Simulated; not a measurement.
# CdSnAs2: the band gap up the ladder of functionals

One table from this session's results is given with a row withheld; the runs are named, their logs left out.

The runs shown are made with an electronic-structure code. PAW datasets, plane waves. All values are calculated for a non-magnetic cell, which may be hypothetical.

### The system as given

The cell was relaxed beforehand with r2SCAN.

The symmetry is R3m (No. 160, trigonal); conventional cell a = 4.373 Å, c = 42.236 Å, 29.14 Å³ an atom. Cd has 4 As at 2.58–2.85 Å; Cd has 4 As at 2.63 Å; Sn has 4 As at 2.53–2.75 Å; Sn has 4 As at 2.69–2.72 Å; As has 4 Cd at 2.58–2.63 Å.

As a file:

Space group R3m:H (No. 160). a = 4.373 Å, b = 4.373 Å, c = 42.236 Å, α = 90.00°, β = 90.00°, γ = 120.00°
```tsv
atom	site	symmetry	x	y	z
Cd	3a	3m	0.6667	0.3333	0.3255
Cd	3a	3m	0.0000	0.0000	0.2501
Sn	3a	3m	0.3333	0.6667	0.1726
Sn	3a	3m	0.6667	0.3333	0.0834
As	3a	3m	0.0000	0.0000	0.3125
As	3a	3m	0.3333	0.6667	0.2324
As	3a	3m	0.6667	0.3333	0.1471
As	3a	3m	0.0000	0.0000	0.0597
```

The first run:

The input, input.yaml:

```yaml
crystal:
  lattice:
    - [2.1863057708, 1.2622642253, 14.0785720801]
    - [-2.1863057708, 1.2622642253, 14.0785720801]
    - [0.0, -2.5245284506, 14.0785720801]
  atoms:
    - { symbol: Cd, position: [0.9921431274, -0.0078568726, -0.0078568726] }
    - { symbol: Cd, position: [0.2500880782, 0.2500880782, 0.2500880782] }
    - { symbol: Sn, position: [0.5059669573, 0.5059669573, 0.5059669573] }
    - { symbol: Sn, position: [0.7500707889, 0.7500707889, 0.7500707889] }
    - { symbol: As, position: [0.3124591505, 0.3124591505, 0.3124591505] }
    - { symbol: As, position: [0.5657823709, 0.5657823709, 0.5657823709] }
    - { symbol: As, position: [0.8137754552, 0.8137754552, 0.8137754552] }
    - { symbol: As, position: [0.0597140716, 0.0597140716, 0.0597140716] }
kpoints:
  mp_grid: { grid: [8, 8, 8] }
  band_path:
    path:
      - [[0.0, 0.0, 0.0], [-0.5, -0.5, -0.5], [-0.5, -0.1720257692586, -0.8279742307414]]
      - [[-0.1720257692586, 0.1720257692586, -0.5], [-4.593928975966e-16, -1.059979329895e-16, -0.5], [0.0, 0.0, 0.0], [-7.014557280545e-16, 0.3360128846293, -0.3360128846293]]
      - [[-0.3360128846293, -7.063788013622e-17, -0.6639871153707], [-0.5, 6.223231880964e-17, -0.5], [0.0, 0.0, 0.0]]
    npoints: 10
hamiltonian:
  xc: pbe
scf:
  occupations: { method: fermi_dirac, width: 0.02 }
  n_extra_bands: 6
output:
  forces: true
  stress: true
  eigenvalues: true
```

On the command line:

```
dft run input.yaml --threads 2 --pin off --max-ram 20275MiB --backend cpu --events-out ev --progress --plain --runs-dir out
```

Among the steps run: PBE bands along the symmetry lines; r2SCAN at the same geometry; HSE06 at the same geometry; Single point with PBE+SOC.

One table of the session follows, with a row left open; its other results are not shown here.

| level | gap (eV) |
| --- | --- |
| PBE | ? |
| r2SCAN | -0.41 |
| HSE06 | -0.31 |
| PBE+SOC | -0.44 |

Q: Estimate the row for PBE from the others.

The run gave: gap (eV): -0.47. In the column «gap (eV)» it is the lowest.

Meshes: PBE 8×8×8, r2SCAN 8×8×8, HSE06 4×4×4, PBE+SOC 8×8×8

What this shows: No level opens a gap.

Limits of these values: Warnings in the runs' records: stress scf threshold loose, stress exchange threshold loose, filled band counts differ across k points.

Cost: 4 timed runs behind this (inputs of 8 atoms) needed 59 s to 5.1 min of wall time each, on 2 threads of AMD EPYC 7R13 (Zen 3), plus one NVIDIA H100 GPU for 2 of the runs. For example: PBE band structure, 59 s on 2 threads; r2SCAN single point, 77 s on 2 threads; HSE06 single point, 5.1 min on one NVIDIA H100 GPU, with 2 threads. Each time covers all that its run computed. The hosts were shared, so the times are rough. The program was a development build.
